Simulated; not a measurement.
Level of theory: DFT PBE, scalar-relativistic, plane waves, PAW. Settings: cutoff 420 eV, Γ-centred meshes spaced at most about 0.3 Å⁻¹, and about 0.25 Å⁻¹ or finer for metals (2π included), Gaussian smearing. No spin polarisation.

All energies are static (0 K, no zero-point motion).

Two forms of Si5P3 were relaxed alike.

A.

```cif
data_structure
_symmetry_space_group_name_H-M 'P-3m1'
_symmetry_Int_Tables_number 164
_cell_length_a 3.6219
_cell_length_b 3.6219
_cell_length_c 31.7572
_cell_angle_alpha 90.000
_cell_angle_beta 90.000
_cell_angle_gamma 120.000
_cell_volume 360.78
loop_
_atom_site_label
_atom_site_type_symbol
_atom_site_symmetry_multiplicity
_atom_site_Wyckoff_symbol
_atom_site_fract_x
_atom_site_fract_y
_atom_site_fract_z
_atom_site_occupancy
Si1 Si 2 c 0.00000 0.00000 0.96310 1
Si2 Si 2 d 0.66667 0.33333 0.22702 1
Si3 Si 2 d 0.66667 0.33333 0.30102 1
Si4 Si 2 d 0.33333 0.66667 0.40395 1
Si5 Si 2 d 0.33333 0.66667 0.32951 1
P1 P 2 d 0.66667 0.33333 0.93245 1
P2 P 2 c 0.00000 0.00000 0.19614 1
P3 P 2 d 0.66667 0.33333 0.43497 1
```

B.

```cif
data_structure
_symmetry_space_group_name_H-M 'Pm-3m'
_symmetry_Int_Tables_number 221
_cell_length_a 4.9972
_cell_length_b 4.9972
_cell_length_c 4.9972
_cell_angle_alpha 90.000
_cell_angle_beta 90.000
_cell_angle_gamma 90.000
_cell_volume 124.79
loop_
_atom_site_label
_atom_site_type_symbol
_atom_site_symmetry_multiplicity
_atom_site_Wyckoff_symbol
_atom_site_fract_x
_atom_site_fract_y
_atom_site_fract_z
_atom_site_occupancy
Si1 Si 3 d 0.50000 0.00000 0.00000 1
Si2 Si 1 a 0.00000 0.00000 0.00000 1
Si3 Si 1 b 0.50000 0.50000 0.50000 1
P1 P 3 c 0.00000 0.50000 0.50000 1
```

**Question.** Which would you expect to be lower, and how large is the difference?

**Answer.** A is lower, by 200 meV/atom. A has space group P-3m1 (No. 164), 22.5 Å³/atom and a gap of 0.61 eV on its mesh; B has space group Pm-3m (No. 221), 15.6 Å³/atom and no gap. Counting P atoms around Si (those within 1.25 times the shortest such distance or 1.15 times the sum of covalent radii, 1.27 where that leaves under three; the shortest distance is added where it exceeds 1.18 times the sum of covalent radii; a slash parts the counts of unlike sites), A has Si 3/4 from 3.9 Å/3+3 from 3.9 Å and B has Si 4/6/12 from 3.5 Å. A holds Si–Si nets (shortest 2.28 Å); B holds Si–Si bonds in all directions (shortest 2.50 Å). In A, Si on its first site has 3 P at 2.31 Å and 1 Si at 2.34 Å; Si on its second site has 3 P at 2.31 Å and 1 Si at 2.35 Å; P on its first site is surrounded by 3 Si at 2.31 Å; 5 more sites not described. In B, Si on a site of symmetry 4/mmm has 2 Si at 2.50 Å and 4 P at 2.50 Å; Si on a site of symmetry m-3m is surrounded by 6 Si at 2.50 Å; P has 6 Si at 2.50 Å; 1 more site not described. Both come from invented guesses.

Weakly bound directions are ill-defined at this level, which has no dispersion term (P-3m1), and this can change margins and order among such cells. Kohn–Sham gaps at this level usually fall short of measured ones. In Pm-3m an odd number of electrons in the primitive cell allows no gap without spin; a larger cell or a magnetic state could open one. Cells relaxed within their symmetry can be saddle points.
